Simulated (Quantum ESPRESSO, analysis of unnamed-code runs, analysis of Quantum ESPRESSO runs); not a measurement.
**Charge-transition level of the Co on the Ga site in GaAs (LDA) (Quantum ESPRESSO)**

How near does this set-up come to the measured charge-transition level? Subject: Co on the Ga site in GaAs. Set-up: LDA, GBRV 1.5 LDA, 32-site cell, LDA lattice, k: the single point 1/4 1/4 1/4 then 2x2x2 shifted, dielectric constants 10.9 and 12.9 (handbook). The model is a cell of 32 host atoms with 1 Ga taken out and 1 Co put in. The level is the Fermi energy at which two charge states have equal formation energy, after a correction for the images of the charge. A local or semilocal functional is the cheapest first rung.

What was measured. (0/-1) level above the valence-band top: 0.16 eV (quoted in “First-principles investigation of the assumptions underlying model-Hamiltonian approaches to ferromagnetism of 3d impurities in III-V semiconductors”, 2004, Priya Mahadevan and Alex Zunger, quoting earlier work (2003)). The calculation is set beside it at the end.

Main program and level: Quantum ESPRESSO 7.5; Quantum ESPRESSO plane-wave DFT, LDA, GBRV 1.5 LDA potentials; relaxation of all atoms of a defect supercell.

### 1. Set-up

The cell holds 32 atoms: 15 Ga, 1 Co and 16 As. Cell: a = 9.704 Å, b = 9.704 Å, c = 9.704 Å, α = 109.5°, β = 109.5°, γ = 109.5°. It derives from GaAs (space group F-43m). Nearest the centre at fractional (0.250, 0.500, 0.250): Co7 at 0.05 Å, As22 at 2.40 Å, As28 at 2.41 Å, As23 at 2.45 Å, As19 at 2.47 Å, Ga4 at 3.91 Å, Ga1 at 3.92 Å, Ga3 at 3.92 Å.

The host's primitive cell comes from a first run (Quantum ESPRESSO plane-wave DFT, LDA, GBRV 1.5 LDA potentials; relaxation of cell and atoms of a defect-free cell): vectors of 3.961, 3.961 and 3.961 Å. That is 21.98 Å³ an atom, 2.7 % under the diffraction cell's volume. The supercell is built on it.

### 2. Relaxation, charge 0

Every later number rests on the structure around the defect, so the atoms are relaxed at the host's lattice first.

pw.in reads:

```
&CONTROL
  calculation = 'relax'
  prefix = 'pwscf'
  outdir = './tmp'
  pseudo_dir = './pseudo'
  tprnfor = .true.
  disk_io = 'low'
  nstep = 70
  forc_conv_thr = 0.00078
  etot_conv_thr = 0.0001
/
&SYSTEM
  ibrav = 0
  nat = 32
  ntyp = 3
  ecutwfc = 45
  ecutrho = 360
  nbnd = 197
  occupations = 'smearing'
  smearing = 'fd'
  degauss = 0.00073499
  nspin = 2
  starting_magnetization(1) = 0.0263
  starting_magnetization(2) = 0.0294
  starting_magnetization(3) = 0.1
  tot_magnetization = 4
  nosym = .true.
/
&ELECTRONS
  conv_thr = 3d-08
  electron_maxstep = 100
  mixing_beta = 0.3
/
&IONS
  ion_dynamics = 'bfgs'
/
ATOMIC_SPECIES
Ga    69.7230 ga_lda_v1.4.uspp.F.UPF
Co    58.9332 co_lda_v1.2.uspp.F.UPF
As    74.9216 as_lda_v1.uspp.F.UPF
CELL_PARAMETERS angstrom
  -5.6024042237    5.6024042237   -5.6024042237
   5.6024042237    5.6024042237    5.6024042237
   5.6024042237   -5.6024042237   -5.6024042237
ATOMIC_POSITIONS crystal
Ga    -0.0004757949    0.0051415613    0.0007329249
Ga     0.0033070448    0.2493126331    0.7470800220
Ga     0.0057077565    0.5034118195    0.5009057013
Ga     0.0017892730    0.7456969885    0.2497962618
Ga     0.2487146820   -0.0046923864    0.7447103229
Ga     0.2495066023    0.2455981659    0.4950454208
Co     0.2467551795    0.4962890917    0.2516379260
Ga     0.2555997029    0.7508032105    0.0035842204
Ga     0.5058010455    0.0024327106    0.5047247476
Ga     0.4961016070    0.2462553188    0.2511337638
Ga     0.5037568241    0.5018327799   -0.0022767653
Ga     0.4951712929    0.7491943424    0.7510724197
Ga     0.7464425617    0.0018526863    0.2519598997
Ga     0.7539450865    0.2513851312    0.0057601810
Ga     0.7445791653    0.5000796306    0.7480181302
Ga     0.7555296456    0.7553951432    0.5037673729
As     0.0025009968    0.0062619680    0.7531577281
As    -0.0026237247    0.2536150036    0.4997106335
As    -0.0043045116    0.4989028888    0.2518337613
As    -0.0017569953    0.7492747020    0.0041194308
As     0.2528276657    0.0049139791    0.5057945902
As     0.2526484592    0.2523996555    0.2471169556
As     0.2529152114    0.4971698407   -0.0021029703
As     0.2463647761    0.7453250962    0.7504677704
As     0.4944030114   -0.0051576574    0.2455672414
As     0.5006412365    0.2553260210    0.0039905680
As     0.5013055010    0.4953489108    0.7482452535
As     0.5013962416    0.7469831627    0.4958565823
As     0.7449694946   -0.0057606876   -0.0030339132
As     0.7518672710    0.2544588165    0.7557390850
As     0.7521751678    0.4993399113    0.5050526745
As     0.7536644603    0.7562613379    0.2537096206
K_POINTS crystal
1
0.25 0.25 0.25 1.0
```

Launch:

```sh
> OMP_NUM_THREADS=1 mpirun -n 4 pw.x -in pw.in > pw.out
```

Log:

```text
This program is part of the open-source Quantum ESPRESSO suite
     for quantum simulation of materials; please cite
         "P. Giannozzi et al., J. Phys.:Condens. Matter 21 395502 (2009);
         "P. Giannozzi et al., J. Phys.:Condens. Matter 29 465901 (2017);
         "P. Giannozzi et al., J. Chem. Phys. 152 154105 (2020);
          URL
     in publications or presentations arising from this work. More details at

     Subspace diagonalization in iterative solution of the eigenvalue problem:
     one sub-group per band group will be used
     scalapack distributed-memory algorithm (size of sub-group:  2*  2 procs)

     --------------------
     sticks:   dense  smooth     PW     G-vecs:    dense   smooth      PW
     Min        2272    1135    306               136927    48385    6778
     Max        2273    1136    307               136929    48387    6779
     Sum        9089    4543   1227               547711   193545   27115

     Using Slab Decomposition

     bravais-lattice index     =            0
     lattice parameter (alat)  =      18.3372  a.u.
     unit-cell volume          =    4746.5703 (a.u.)^3
     number of atoms/cell      =           32
     number of atomic types    =            3
     number of electrons       =       382.00 (up: 193.00, down: 189.00)
     number of Kohn-Sham states=          197
     kinetic-energy cutoff     =      45.0000  Ry
     charge density cutoff     =     360.0000  Ry
     scf convergence threshold =      3.0E-08
     mixing beta               =       0.3000
     number of iterations used =            8  plain     mixing
     energy convergence thresh.=      1.0E-04
     force convergence thresh. =      7.8E-04
     Exchange-correlation= SLA  PZ   NOGX NOGC
                           (   1   1   0   0   0   0   0)
     nstep                     =           70

     celldm(1)=  18.337239  celldm(2)=   0.000000  celldm(3)=   0.000000
     celldm(4)=   0.000000  celldm(5)=   0.000000  celldm(6)=   0.000000

     crystal axes: (cart. coord. in units of alat)
               a(1) = (  -0.577350   0.577350  -0.577350 )
               a(2) = (   0.577350   0.577350   0.577350 )
               a(3) = (   0.577350  -0.577350  -0.577350 )

     reciprocal axes: (cart. coord. in units 2 pi/alat)
               b(1) = (  0.000000  0.866025 -0.866025 )
               b(2) = (  0.866025  0.866025 -0.000000 )
               b(3) = (  0.866025  0.000000 -0.866025 )

     PseudoPot. # 1 for Ga read from file:
     ga_lda_v1.4.uspp.F.UPF
     Pseudo is Ultrasoft + core correction, Zval = 19.0
     Generated by new atomic code, or converted to UPF format
     Using radial grid of  871 points,  6 beta functions with:
                l(1) =   0
                l(2) =   0
                l(3) =   1
                l(4) =   1
                l(5) =   2
                l(6) =   2
     Q(r) pseudized with  8 coefficients,  rinner =    1.250   1.250   1.250
                                                       1.250   1.250

     PseudoPot. # 2 for Co read from file:
     co_lda_v1.2.uspp.F.UPF
     Pseudo is Ultrasoft + core correction, Zval = 17.0
     Generated by new atomic code, or converted to UPF format
     Using radial grid of  863 points,  6 beta functions with:
                l(1) =   0
                l(2) =   0
                l(3) =   1
                l(4) =   1
                l(5) =   2
                l(6) =   2
     Q(r) pseudized with  8 coefficients,  rinner =    1.200   1.200   1.200
                                                       1.200   1.200

     PseudoPot. # 3 for As read from file:
     as_lda_v1.uspp.F.UPF
     Pseudo is Ultrasoft + core correction, Zval =  5.0
     Generated by new atomic code, or converted to UPF format
     Using radial grid of  875 points,  6 beta functions with:
                l(1) =   0
                l(2) =   0
                l(3) =   1
                l(4) =   1
                l(5) =   2
                l(6) =   2
     Q(r) pseudized with  8 coefficients,  rinner =    1.300   1.300   1.300
                                                       1.300   1.300

     atomic species   valence    mass     pseudopotential
     Ga               19.00    69.72300     Ga( 1.00)
     Co               17.00    58.93320     Co( 1.00)
     As                5.00    74.92160     As( 1.00)

     Starting magnetic structure
     atomic species   magnetization
     Ga              0.026
     Co              0.029
     As              0.100

     No symmetry found

   Cartesian axes

     site n.     atom                  positions (alat units)
         1        Ga     tau(   1) = (   0.0036663   0.0022706   0.0028200  )
         2        Ga     tau(   2) = (   0.5733582  -0.2854768  -0.2892955  )
         3        Ga     tau(   3) = (   0.5765476   0.0047423  -0.0018485  )
         4        Ga     tau(   4) = (   0.5737153   0.2873415   0.2852754  )
         5        Ga     tau(   5) = (   0.2836541  -0.2890724  -0.5762633  )
         6        Ga     tau(   6) = (   0.2835581   0.0000343  -0.2880711  )
         7        Co     tau(   7) = (   0.2893517   0.2837136  -0.0012148  )
         8        Ga     tau(   8) = (   0.2879752   0.5789776   0.2838365  )
         9        Ga     tau(   9) = (   0.0007831   0.0020259  -0.5820228  )
        10        Ga     tau(  10) = (   0.0007433   0.2836078  -0.2892410  )
        11        Ga     tau(  11) = (  -0.0024253   0.5818919   0.0002036  )
        12        Ga     tau(  12) = (   0.5802921   0.2848030  -0.2869716  )
        13        Ga     tau(  13) = (  -0.2844200   0.2865593  -0.5753583  )
        14        Ga     tau(  14) = (  -0.2868275   0.5771020  -0.2934788  )
        15        Ga     tau(  15) = (   0.2907066   0.2867356  -0.5730303  )
        16        Ga     tau(  16) = (   0.2907726   0.5814826  -0.2909279  )
        17        As     tau(  17) = (   0.4370072  -0.4297765  -0.4326644  )
        18        As     tau(  18) = (   0.4364476  -0.1435982  -0.1405686  )
        19        As     tau(  19) = (   0.4359232   0.1401602   0.1451306  )
        20        As     tau(  20) = (   0.4359867   0.4292012   0.4312300  )
        21        As     tau(  21) = (   0.1488876  -0.1432134  -0.4351537  )
        22        As     tau(  22) = (   0.1425294   0.1489166  -0.1428167  )
        23        As     tau(  23) = (   0.1398063   0.4342760   0.1422346  )
        24        As     tau(  24) = (   0.7213576   0.1392696  -0.1452079  )
        25        As     tau(  25) = (  -0.1466432   0.1406876  -0.4301998  )
[...]
atom  10 (R=0.100)  charge= 16.8642  magn=  0.0151
     atom  11 (R=0.100)  charge= 16.8642  magn=  0.0150
     atom  12 (R=0.100)  charge= 16.8641  magn=  0.0151
     atom  13 (R=0.100)  charge= 16.8658  magn=  0.0079
     atom  14 (R=0.100)  charge= 16.8639  magn=  0.0150
     atom  15 (R=0.100)  charge= 16.8657  magn=  0.0078
     atom  16 (R=0.100)  charge= 16.8639  magn=  0.0150
[...]
atom  25 (R=0.097)  charge=  2.3467  magn=  0.0287
     atom  26 (R=0.097)  charge=  2.3469  magn=  0.0285
     atom  27 (R=0.097)  charge=  2.3467  magn=  0.0286
     atom  28 (R=0.097)  charge=  2.3449  magn=  0.0761
     atom  29 (R=0.097)  charge=  2.3467  magn=  0.0286
     atom  30 (R=0.097)  charge=  2.3471  magn=  0.0286
     atom  31 (R=0.097)  charge=  2.3471  magn=  0.0285
     atom  32 (R=0.097)  charge=  2.3468  magn=  0.0286

     End of self-consistent calculation

 ------ SPIN UP ------------

          k = 0.4330 0.4330-0.4330 ( 24208 PWs)   bands (ev):

   -88.1313 -86.7729 -86.7725 -86.7721 -86.7721 -86.7720 -86.7719 -86.7717
   -86.7713 -86.7706 -86.7405 -86.7402 -86.7401 -86.7399 -86.7395 -86.7393
   -86.7392 -86.7391 -86.7389 -86.7387 -86.7384 -86.7381 -86.7381 -86.7378
   -86.7375 -86.7372 -86.7372 -86.7370 -86.7370 -86.7369 -86.7368 -86.7367
   -86.7367 -86.7366 -86.7365 -86.7365 -86.7364 -86.7364 -86.7363 -86.7363
   -86.7363 -86.7360 -86.7356 -86.7355 -86.7354 -86.7352 -51.8094 -51.8068
   -51.8039  -7.7402  -7.7399  -7.7397  -7.7389  -7.7385  -7.7380  -7.7378
    -7.7375  -7.7348  -7.7039  -7.7036  -7.7034  -7.6855  -7.6703  -7.6700
    -7.6698  -7.6296  -7.6295  -7.6293  -7.6289  -7.6286  -7.6197  -7.6195
    -7.6195  -7.6141  -7.6086  -7.6084  -7.6083  -7.6050  -7.6049  -7.6048
    -7.6035  -7.6032  -7.5992  -7.5988  -7.5987  -7.5985  -7.5982  -7.5981
    -7.5919  -7.5917  -7.5901  -7.5900  -7.5898  -7.5893  -7.5802  -7.5799
    -7.5795  -7.5792  -7.5791  -7.5785  -7.5583  -7.5576  -7.5574  -7.5572
    -7.5530  -7.5528  -7.5512  -7.5511  -7.5508  -7.5504  -7.5502  -7.5499
    -7.5420  -7.5417  -7.5415  -7.5412  -7.5408  -7.5399  -7.5396  -7.5394
    -7.5383  -7.5379  -7.5377  -7.5374  -4.9599  -4.9590  -4.9586  -4.8416
[...]
7.2541   8.7041   8.7046   8.7056   8.9046

 ------ SPIN DOWN ----------

          k = 0.4330 0.4330-0.4330 ( 24208 PWs)   bands (ev):

[...]
-3.5192  -3.5180  -3.5171  -3.5110  -3.5092  -3.5029  -3.5024  -3.5016
    -3.4122  -3.4113  -3.4107  -3.2808   0.8436   0.8446   0.8457   0.8932
     0.8942   0.8963   0.8977   0.8996   0.9071   0.9077   0.9088   2.0346
     3.0290   3.0295   3.0303   3.5778   3.8336   3.8349   3.9058   3.9070
     3.9079   3.9918   3.9935   3.9939   4.1130   4.1142   4.1145   4.3664
     5.1322   5.1329   5.1558   5.1575   5.1585   5.1858   5.1869   5.1881
     5.2286   5.2767   5.2777   5.2785   6.0492   6.0497   6.0512   6.3572
     6.3576   6.6375   6.6386   6.6391   6.9803   6.9806   7.9229   7.9258
     7.9295   8.7552   8.7557   8.7566   8.9581

     the spin up/dw Fermi energies are     7.5379    6.9805 ev

!    total energy              =   -7160.25117413 Ry
     estimated scf accuracy    <          5.0E-11 Ry
     smearing contrib. (-TS)   =      -0.00101885 Ry
     internal energy E=F+TS    =   -7160.25015528 Ry

     The total energy is F=E-TS. E is the sum of the following terms:
     one-electron contribution =   -6331.69695296 Ry
     hartree contribution      =    3289.99340949 Ry
     xc contribution           =   -1246.90792698 Ry
     ewald contribution        =   -2871.63868482 Ry

     total magnetization       =     4.00 Bohr mag/cell
     absolute magnetization    =     4.01 Bohr mag/cell

     convergence has been achieved in  12 iterations

     Forces acting on atoms (cartesian axes, Ry/au):

     atom    1 type  1   force =     0.00017070    0.00008596    0.00013164
     atom    2 type  1   force =    -0.00002499   -0.00019445   -0.00011298
     atom    3 type  1   force =    -0.00014826    0.00011568   -0.00025618
     atom    4 type  1   force =    -0.00019070    0.00000097    0.00012508
     atom    5 type  1   force =    -0.00064533    0.00010081    0.00050203
     atom    6 type  1   force =    -0.00020244    0.00026804   -0.00024897
     atom    7 type  2   force =     0.00024554   -0.00017827   -0.00033958
     atom    8 type  1   force =    -0.00004705    0.00026218   -0.00040568
     atom    9 type  1   force =    -0.00015971   -0.00024983   -0.00002795
     atom   10 type  1   force =    -0.00024400   -0.00008226    0.00004842
     atom   11 type  1   force =    -0.00013914   -0.00008517    0.00007073
     atom   12 type  1   force =     0.00049071    0.00027360   -0.00012862
     atom   13 type  1   force =     0.00008755   -0.00009479   -0.00011034
     atom   14 type  1   force =     0.00009580   -0.00004102    0.00007323
     atom   15 type  1   force =    -0.00001139   -0.00006139    0.00030441
     atom   16 type  1   force =     0.00032180    0.00030999    0.00008293
[...]
atom   25 type  3   force =    -0.00068385   -0.00004850    0.00008081
     atom   26 type  3   force =     0.00017145   -0.00011546    0.00031718
     atom   27 type  3   force =    -0.00033482    0.00047909   -0.00063453
     atom   28 type  3   force =    -0.00033865    0.00020899    0.00002896
     atom   29 type  3   force =     0.00004495   -0.00019972   -0.00024007
     atom   30 type  3   force =     0.00029259   -0.00021476    0.00052810
     atom   31 type  3   force =     0.00058824   -0.00025326   -0.00041784
     atom   32 type  3   force =     0.00042761    0.00009760    0.00020533

     Total force =     0.002626     Total SCF correction =     0.000032
     Energy error            =      3.1E-05 Ry
     Gradient error          =      6.8E-04 Ry/Bohr

     bfgs converged in  15 scf cycles and  14 bfgs steps
     (criteria: energy <  1.0E-04 Ry, force <  7.8E-04 Ry/Bohr)

     End of BFGS Geometry Optimization

     Final energy             =   -7160.2511741295 Ry

     File ./tmp/pwscf.bfgs deleted, as requested
Begin final coordinates

ATOMIC_POSITIONS (crystal)
Ga               0.0038541310        0.0033775563        0.0042014286
Ga               0.0045516163        0.2540988976        0.7540239846
Ga              -0.0000804986        0.5002625065        0.4969960435
Ga               0.0002840331        0.7465073322        0.2509041683
Ga               0.2506107873        0.0005288345        0.7514131339
Ga               0.2499002508        0.2492148729        0.4967961699
Co               0.2504452775        0.5001118359        0.2504952268
Ga               0.2502726047        0.7466596534        0.0005289155
Ga               0.5012188922       -0.0027675430        0.5015349498
Ga               0.4963114876        0.2499540906        0.2507650189
Ga               0.4968134844        0.5002368054        0.0004588402
Ga               0.5001694605        0.7499080199        0.7468448205
Ga               0.7500381483       -0.0000334873        0.2503315206
Ga               0.7541791951        0.2539704061        0.0046252011
Ga               0.7502651590        0.5001225317        0.7507395931
Ga               0.7466925672        0.7501330273        0.5007725266
[...]
As               0.4997263271        0.0000091091        0.2510311522
As               0.5009701920        0.2510177068        0.0016875666
As               0.4991924492        0.4997113776        0.7498938298
As               0.4867209125        0.7366847804        0.4871213686
As               0.7504667206        0.0002860212        0.0000945535
As               0.7515318545        0.2503185890        0.7515560920
As               0.7496909354        0.4999739946        0.4998918325
As               0.7500406985        0.7495039181        0.2506715975
End final coordinates

=------------------------------------------------------------------------------=
   JOB DONE.
=------------------------------------------------------------------------------=
```

The job ended after 54 min (4 MPI ranks of Arm Neoverse V1, shared host; peak memory 2.9 GiB; 3.6 h of CPU time).

Relaxation path:

| step | energy less that of the first step (eV) |
| --- | --- |
| 0 | 0.0000 |
| 1 | -0.2806 |
| 2 | -0.4665 |
| 3 | -0.6050 |
| 4 | -0.6411 |
| 5 | -0.6565 |
| 6 | -0.6756 |
| 7 | -0.6825 |
| 8 | -0.6841 |
| 9 | -0.6856 |
| 10 | -0.6866 |
| 11 | -0.6874 |
| 12 | -0.6883 |
| 13 | -0.6891 |
| 14 | -0.6895 |

The atoms that moved most (Å):

| atom | dx | dy | dz | length |
| --- | --- | --- | --- | --- |
| As19 | -0.101 | 0.117 | -0.091 | 0.179 |
| As23 | 0.123 | -0.086 | -0.061 | 0.162 |
| As28 | -0.024 | -0.091 | 0.073 | 0.119 |
| As22 | 0.098 | 0.026 | 0.057 | 0.116 |
| Ga11 | 0.045 | -0.063 | 0.015 | 0.079 |
| Ga12 | -0.048 | 0.056 | 0.000 | 0.073 |
| Ga16 | 0.003 | -0.062 | 0.037 | 0.072 |
| Ga2 | 0.059 | -0.005 | -0.019 | 0.062 |

The relaxed structure:

```
CELL_PARAMETERS angstrom
-5.60240 5.60240 -5.60240
5.60240 5.60240 5.60240
5.60240 -5.60240 -5.60240
ATOMIC_POSITIONS crystal
Ga 0.00385 0.00338 0.00420
Ga 0.00455 0.25410 0.75402
Ga 0.99992 0.50026 0.49700
Ga 0.00028 0.74651 0.25090
Ga 0.25061 0.00053 0.75141
Ga 0.24990 0.24921 0.49680
Co 0.25045 0.50011 0.25050
Ga 0.25027 0.74666 0.00053
Ga 0.50122 0.99723 0.50153
Ga 0.49631 0.24995 0.25077
Ga 0.49681 0.50024 0.00046
Ga 0.50017 0.74991 0.74684
Ga 0.75004 0.99997 0.25033
Ga 0.75418 0.25397 0.00463
Ga 0.75027 0.50012 0.75074
Ga 0.74669 0.75013 0.50077
As 0.99999 0.00051 0.75096
As 0.00080 0.25067 0.50046
As 0.01427 0.50031 0.25096
As 0.00092 0.75034 0.00135
As 0.25060 0.99947 0.50039
As 0.24988 0.26348 0.25071
As 0.25064 0.50048 0.01429
As 0.25026 0.74960 0.75037
As 0.49973 0.00001 0.25103
As 0.50097 0.25102 0.00169
As 0.49919 0.49971 0.74989
As 0.48672 0.73668 0.48712
As 0.75047 0.00029 0.00009
As 0.75153 0.25032 0.75156
As 0.74969 0.49997 0.49989
As 0.75004 0.74950 0.25067
```

Neighbours of Co7 at the end:

| atom | distance (Å) |
| --- | --- |
| As23 | 2.294 |
| As19 | 2.294 |
| As28 | 2.295 |
| As22 | 2.295 |
| Ga10 | 3.930 |
| Ga16 | 3.932 |
| Ga14 | 3.932 |
| Ga12 | 3.933 |
| Ga11 | 3.933 |
| Ga2 | 3.934 |
| Ga8 | 3.934 |
| Ga4 | 3.934 |
| Ga1 | 3.936 |
| Ga3 | 3.938 |
| Ga9 | 3.939 |
| Ga6 | 3.939 |

Read from the output:

```yaml
total_moment: 4.000 μB
integral_of_the_absolute_spin_density: 4.011 μB
```

First to last step the energy falls by 0.689 eV; the largest move, 0.18 Å, is that of As19. Judged within 0.08 Å, the space group went from P1 to I-43m.

[end of part 1 of 4]

[Logs are printed without paths, hosts, clocks, repeated set-up lines and the standing remarks that a program may print on its own settings, such as how far it seeks lower states.]

[Hosts, paths, dates, database ids (printed as entryN), source tags and the programs' standing remarks are cut or masked in the printed files.]

[For some hosts the program warned that the k-mesh of the response run may be too coarse for force constants and the static dielectric constant; such warnings are not shown here.]
